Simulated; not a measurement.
Computed with an electronic-structure code, DFT PBE, scalar-relativistic, plane waves, PAW. Settings: cutoff 420 eV, Γ-centred meshes spaced at most about 0.3 Å⁻¹, and about 0.25 Å⁻¹ or finer for metals (2π included), Gaussian smearing. No spin polarisation.

Each guess is relaxed in cell and atoms at zero pressure, on a coarse mesh first where it starts far from rest and then on a converged one. The steps can't lower the symmetry of the start, but it can rise. Energies are static (0 K, no zero-point motion).

Two unrelaxed guesses for Al₄Cl:

A.

```
Al Cl
1.0
     3.03476   -3.17234    0.00000
     3.03476    3.17234    0.00000
     0.00000    0.00000    5.74713
Al Cl
4 1
Direct
  0.70404 0.70404 0.33542
  0.29596 0.29596 0.33542
  0.70404 0.70404 0.66458
  0.29596 0.29596 0.66458
  0.00000 0.00000 0.50000
```

B.

```
Al Cl
1.0
     4.48415    0.00000    0.00000
     0.00000    4.48415    0.00000
     0.00000    0.00000    4.48415
Al Cl
4 1
Direct
  0.26849 0.26849 0.26849
  0.73151 0.73151 0.26849
  0.73151 0.26849 0.73151
  0.26849 0.73151 0.73151
  0.00000 0.00000 0.00000
```

Question: Which guess leads to the lower structure, and by how much?

Answer: A ends lower, by 151 meV/atom. A: Cmmm at 22.1 Å³/atom → P6/mmm at 22.6 Å³/atom; B: P-43m at 18.0 Å³/atom → P-43m at 21.1 Å³/atom. Counting Al atoms around Cl (those within 1.25 times the shortest such distance or 1.15 times the sum of covalent radii, 1.27 where that leaves under three; the shortest distance is added where it exceeds 1.18 times the sum of covalent radii), the end of A has Cl 12 from 3.2 Å and the end of B has Cl 4. End of A. Conventional cell: a = 4.981 Å, c = 5.251 Å. Around Al lie 2 Al at 2.60–2.65 Å, 3 Al at 2.88 Å and 3 Cl at 3.17 Å; around Cl lie 12 Al at 3.17 Å (long against covalent radii, as for large ions). End of B. Conventional cell: a = 4.727 Å. Around Al lie 1 Cl at 2.43 Å and 3 Al at 2.71 Å; Cl is surrounded by 4 Al at 2.43 Å.

Ends held by symmetry can be saddle points. Neither end is the lowest form computed: that has space group I4/mmm (No. 139) and lies 179 meV/atom below the better end. Even the lowest of the cells shown lies +0.24 eV/atom against the elements. Some types were kept out of the candidates beforehand, so the set may lack a known form.
